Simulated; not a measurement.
# Sn₂Pt: from a trial structure to a relaxed crystal

All numbers below come from DFT PBE, scalar-relativistic, plane waves, PAW. Cutoff 420 eV, Γ-centred k mesh, Gaussian smearing, no spin polarisation in the final step.

The start puts Sn₂Pt on the sites of a reported TbCd2 cell (P6/mmm, No. 191), with Pt in place of Tb, Sn in place of Cd, at a guessed volume.

```xyz
3
Lattice="4.7153 0.0000 0.0000 -2.3576 4.0835 0.0000 0.0000 0.0000 3.3165" Properties=species:S:1:pos:R:3 pbc="T T T"
Sn    0.0000    2.7224    1.6583
Sn    2.3576    1.3612    1.6583
Pt    0.0000    0.0000    0.0000
```

Cell and atoms relax at zero pressure; the relaxation can't lower the symmetry of the start. After a coarse first stage the cell is made exact in the group found at 0.06 Å.

The zero of energy is the elements' standard structures at the same level; no fitted shifts are applied.

Task: What does it relax into?

Result: It keeps P6/mmm (No. 191). Conventional cell: a = 5.098 Å, c = 2.983 Å. Sn has 5 Sn at 2.94–2.98 Å and 6 Pt at 3.30 Å; around Pt lie 2 Pt at 2.98 Å and 12 Sn at 3.30 Å.

```
Sn Pt
1.0
     5.09805    0.00000    0.00000
    -2.54902    4.41504    0.00000
     0.00000    0.00000    2.98319
Sn Pt
2 1
Direct
  0.33333 0.66667 0.50000
  0.66667 0.33333 0.50000
  0.00000 0.00000 0.00000
```

Task: What are its volume, energy, density and gap?

Result: The volume per atom is 22.38 Å³. The density is 10.70 g/cm³ and the energy over the elements is 0.25 eV/atom. The gap on the 12×12×16 mesh is 0 eV (a metal).

The final run used a 12×12×16 mesh on its 3-atom cell and 0.10 eV smearing. The k mesh leaves about 4 meV/atom of noise in metals. Spin–orbit coupling is left out. Symmetry constrained the relaxation, so the result can be a saddle point.

Cost: 3 runs of about 2.5 core-minutes in all, on Intel Xeon Platinum 8259CL (Skylake/Cascade Lake) (shared hosts).